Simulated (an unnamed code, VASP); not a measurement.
**HfH6 in VASP and in the unnamed code**

```
CELL_PARAMETERS angstrom
3.94682 0.00000 0.00000
0.00000 3.94682 0.00000
0.00000 0.00000 3.94682
ATOMIC_POSITIONS crystal
Hf 0.00000 0.00000 0.00000
H 0.19750 0.50000 0.50000
H 0.50000 0.19750 0.50000
H 0.80250 0.50000 0.50000
H 0.50000 0.80250 0.50000
H 0.50000 0.50000 0.19750
H 0.50000 0.50000 0.80250
```

Change from the starting cell: species swapped into the LaB6 type (Pm-3m, No. 221).

Alike in both runs: task relaxation of cell and atoms; functional PBE; k mesh 4 × 4 × 4; occupations gaussian, width 0.1 eV; no spin polarisation.

|  | VASP | unnamed code |
| --- | --- | --- |
| version | VASP 6.6.1 | unnamed code |
| potentials or method | VASP PAW PBE potentials, release 64 (Hf_pv, H) | scalar-relativistic, plane waves, PAW |
| plane-wave cutoff (eV) | 600 | 420 |
| valence electrons in the cell | 16 | 32 |

VASP gave:

| Item | Value |
| --- | --- |
| gap on the k mesh at the Fermi level, each at its own relaxed structure (eV) | none |
| relaxed volume (Å³/atom) | 5.30 |
| relaxed cell length with the largest relative difference (Å) | 3.335 |
| energy change over the relaxation (meV/atom) | -437 |

Question: What did the unnamed code give for the same quantities?

Answer: gap on the k mesh at the Fermi level, each at its own relaxed structure (eV): none; relaxed volume (Å³/atom): 5.34; relaxed cell length with the largest relative difference (Å): 3.344; energy change over the relaxation (meV/atom): -427.

A gap of «none» marks a metal or a gap that the smearing closes. The two sets of potentials don't hold the same shells in valence.

Caveats: the k mesh is coarse (spacing up to 0.40 Å⁻¹), so the values aren't converged; the volume moved by over 15 % (VASP). The runs have no spin-orbit coupling, so splittings on Hf are missing.

Time and hardware:

|  | VASP | unnamed code |
| --- | --- | --- |
| wall time | not given | 5 s |
| run on | 1 core | 1 thread |
| processor | Intel Xeon 6975P-C (Granite Rapids) | Intel Xeon 6975P-C (Granite Rapids) |
| launch command | `mpirun -np 1 vasp_std > vasp.out` | `dft run input.yaml --threads 1 --pin off --max-ram 2560MiB --backend cpu --events-out ev --progress --plain --runs-dir out` |

Each run was timed once on a shared host, so it is rough. The unnamed code's time covers its whole relaxation, of 8 steps. The unnamed code was a development build. These times show the scale of the cost.
